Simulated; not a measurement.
**CsCl: the band gap up the ladder of functionals**

The task here is to estimate one member of a computed series from the others.

The runs shown are made with an electronic-structure code. PAW datasets, plane waves. These are computed values for a spin-unpolarised cell that may be hypothetical; none is a measurement.

### The structure to begin with

The cell was relaxed beforehand with r2SCAN.

The symmetry is Fm-3m (No. 225, cubic); conventional cell a = 7.005 Å, 42.96 Å³ an atom. Near Cs stand 6 Cl at 3.50 Å; near Cl stand 6 Cs at 3.50 Å.

As a file:

```xyz
2
Lattice="0.0000 3.5023 3.5023 3.5023 0.0000 3.5023 3.5023 3.5023 0.0000" Properties=species:S:1:pos:R:3 pbc="T T T"
Cs    0.0000    0.0000    0.0000
Cl    3.5023    3.5023    3.5023
```

Set-up of the first run:

File input.yaml:

```yaml
crystal:
  lattice:
    - [0.0, 3.5022897894, 3.5022897894]
    - [3.5022897894, 0.0, 3.5022897894]
    - [3.5022897894, 3.5022897894, 0.0]
  atoms:
    - { symbol: Cs, position: [0.0, 0.0, 0.0] }
    - { symbol: Cl, position: [0.5, 0.5, 0.5] }
kpoints:
  mp_grid: { grid: [6, 6, 6] }
  band_path:
    path:
      - [[0.0, 0.0, 0.0], [0.5, -1.954723517252e-35, 0.5], [0.625, 0.25, 0.625]]
      - [[0.375, 0.375, 0.75], [0.0, 0.0, 0.0], [0.5, 0.5, 0.5], [0.5, 0.25, 0.75], [0.5, -1.954723517252e-35, 0.5]]
    npoints: 10
hamiltonian:
  xc: pbe
scf:
  occupations: { method: fermi_dirac, width: 0.02 }
  n_extra_bands: 4
output:
  forces: true
  stress: true
  eigenvalues: true
```

Run with:

```bash
dft run input.yaml --threads 2 --pin off --max-ram 2211MiB --backend cpu --events-out ev --progress --plain --runs-dir out
```

Steps of the session up to this table: Band structure with PBE; r2SCAN at the same geometry; HSE06; PBE+SOC; PBE0 at the same geometry; Single point with LDA; Quasiparticle levels, G0W0@PBE; G0W0 on PBE; Single point with DDH-PBE0; HSE06+SOC at the same geometry; Single point with Hartree-Fock; r2SCANh at the same geometry.

One table of the session follows, with a row left open; its other results are not shown here.

```
                     level  gap (eV)
                       PBE         ?
                    r2SCAN      5.49
                     HSE06      6.17
                   PBE+SOC      4.85
                      PBE0      6.91
                       LDA      4.49
G0W0@PBE (256 empty bands)      7.36
G0W0@PBE (636 empty bands)      7.51
                  DDH-PBE0      8.25
                 HSE06+SOC      6.09
              Hartree-Fock     12.75
                   r2SCANh      6.16
```

Estimate the missing values for PBE.

As computed: gap (eV): 4.93. In the column «gap (eV)» it lies between PBE+SOC (4.85) and r2SCAN (5.49).

Meshes: PBE 6×6×6, r2SCAN 6×6×6, HSE06 4×4×4, PBE+SOC 6×6×6, PBE0 4×4×4, LDA 6×6×6, DDH-PBE0 4×4×4, HSE06+SOC 4×4×4, Hartree-Fock 4×4×4, r2SCANh 4×4×4

LDA gives the least gap, 4.49 eV, and Hartree-Fock the largest, 12.75 eV. PBE reaches 66 % of the G0W0@PBE value, and r2SCAN 73 %. PBE0 lies 0.74 eV above HSE06, which differs from it by screening the long-range exchange. Hartree-Fock lies above G0W0@PBE by 5.2 eV. The G0W0 figures hold for the stated bands, cutoff and mesh and aren't extrapolated.

Limits of these values: Warnings in the runs' records: stress scf threshold loose, stress exchange threshold loose.

Timing: 12 timed runs behind this (inputs of 2 atoms) took 0.88 s to 5 min of wall time each (median 31 s), on 2 threads of Arm Neoverse V2. Of these: LDA single point, 0.88 s; PBE band structure, 1.3 s; r2SCAN single point, 2.2 s; PBE0 single point, 29 s; HSE06 single point, 30 s; r2SCANh single point, 36 s. This isn't a like-for-like benchmark. The hosts were shared, and the program was a development build.
